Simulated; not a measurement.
# Single run: CeCdNi₄

The input file (plane waves):

```yaml
crystal:
  lattice:
    - [-0.126541, 3.518517, 3.551892]
    - [3.437332, -0.039614, 3.464966]
    - [3.422549, 3.416807, -0.024832]
  atoms:
    - { symbol: Ni, position: [0.601971, 0.627524, 0.650161] }
    - { symbol: Ni, position: [0.12886, 0.605894, 0.649996] }
    - { symbol: Ni, position: [0.612977, 0.618643, 0.133567] }
    - { symbol: Ni, position: [0.61074, 0.137662, 0.649222] }
    - { symbol: Ce, position: [0.238242, 0.251314, 0.241783] }
    - { symbol: Cd, position: [0.016112, 0.983756, 0.015444] }
kpoints:
  mp_grid: { grid: [4, 5, 5], shift: [0.0, 0.0, 0.0] }
magnetization:
  spin_polarized: true
scf:
  occupations: { method: gaussian, width: 0.0126 }
hamiltonian:
  pseudopotentials: { kind: nc }
  xc: pbesol
basis:
  ecutwfc: 420
output:
  forces: true
  stress: true
  eigenvalues: true
```

Launch command:

```bash
dft run input.yaml --threads 1 --pin off --max-ram 2560MiB --backend cpu --events-out ev --progress --plain --runs-dir out
```

Origin of the cell: a strained cell with displaced atoms, so it need not be a known compound.

Output:

```
Error: no pseudopotential record for Ce at <dir> Nothing was run.
  By this build's list the table `kind: nc`, `accuracy: standard` of `hamiltonian.pseudopotentials` has no Ce in this build's library.
Fix: name a record of your own for Ce alone.
  For PBEsol this build's library has no other record for Ce that a `kind: nc` deck can take. What follows is what a deck of another `kind` or functional would find; either is another calculation.
  For LDA (`xc_functional: lda` under `hamiltonian.pseudopotentials`) it has Ce under
    kind: paw      source: jth
  For PBE (`xc_functional: pbe` under `hamiltonian.pseudopotentials`) it has Ce under
    kind: nc       accuracy: lanthanide_3plus (`lanthanide_3plus` for 3+ ions alone)
    kind: paw      source: dft or jth, or accuracy: standard or stringent (the limits of `source: dft`: that key's Limitations)
  To change Ce alone, name a record of the deck's `kind` under `hamiltonian.pseudopotentials.paw`, as `Ce: <path>` (`python -m dft.pseudopotential add <file.upf> <file.paw>` makes one from a UPF file).
  `python` is the interpreter of the environment that holds the engine's wheel, or a checkout's `.venv/bin/python`.
```

The input was rejected before any iteration.

Caveats: f shells without a U or exact exchange are poorly placed; no moments, though an odd count or open d shells may carry them; no spin-orbit coupling, though heavy elements are present; the k mesh is coarse if the cell is a metal.

Run time: the run behind this (6 atoms in its input) lasted 0.02 s of wall time on one thread of Arm Neoverse V1. The host was shared, so the time is rough. The program was a development build.
